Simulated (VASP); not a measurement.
**BaO: single point with HSE06**

Crystal: BaO.

```
CELL_PARAMETERS angstrom
0.00000 2.66106 2.86209
2.66106 0.00000 2.86209
2.66106 2.66106 0.00000
ATOMIC_POSITIONS crystal
Ba 0.00000 0.00000 0.00000
O 0.50000 0.50000 0.50000
```

The cell was built by a generator and needn't be a form met in nature.

The cell isn't the ideal one: epitaxial_xy strain -4.0%.

```yaml
Program: VASP 6.6.1
Task: single point
Functional: HSE06
Potentials_or_basis: VASP PAW PBE potentials, release 64 (Ba_sv, O)
Cutoff: 520 eV
k_mesh: 6 × 6 × 6
Occupations: gaussian, width 0.01 eV
Spin: no spin polarisation
Dipole_correction: no
Exchange_at_q_=_0: truncated
Grid_for_exact_exchange_PRECFOCK: Normal
Screening_parameter: 0.2079 1/A
Further_INCAR_settings: ALGO = Normal; EDIFF = 1e-07; NBANDS = 15
```

```yaml
Pressure: 6.5 GPa
Band_gap_on_the_k_mesh: 2.85 eV, direct
```

Stress tensor (GPa, compression positive):
```
9.33 0.00 0.00
0.00 9.33 0.00
0.00 0.00 0.88
```

Levels at points of the mesh, in eV from the valence-band top:
| k point | band 5 | band 6 | band 7 | band 8 | band 9 | band 10 | band 11 | band 12 |
| --- | --- | --- | --- | --- | --- | --- | --- | --- |
| (0.00, 0.00, 0.00) | -10.91 | -0.90 | -0.60 | -0.60 | 4.72 | 5.54 | 6.12 | 6.12 |
| (0.50, 0.00, 0.00) | -10.90 | -2.49 | -2.08 | -2.01 | 6.22 | 8.68 | 8.84 | 9.63 |
| (0.50, 0.50, 0.00) | -11.49 | -0.44 | -0.37 | -0.37 | 3.07 | 7.52 | 10.66 | 11.04 |
| (0.50, 0.00, 0.50) | -11.57 | -0.69 | -0.20 | 0.00 | 2.85 | 7.45 | 10.59 | 10.90 |

Wall time 50 min on 1 thread of Intel(R) Xeon(R) 6975P-C (Granite Rapids) (shared host), peak memory 0.29 GiB.

Caveat: the PAW data sets were made with another functional, which shifts forces and pressure a little; spin-orbit coupling is left out, which moves the levels of the heavy elements. A k mesh can miss the band edges.
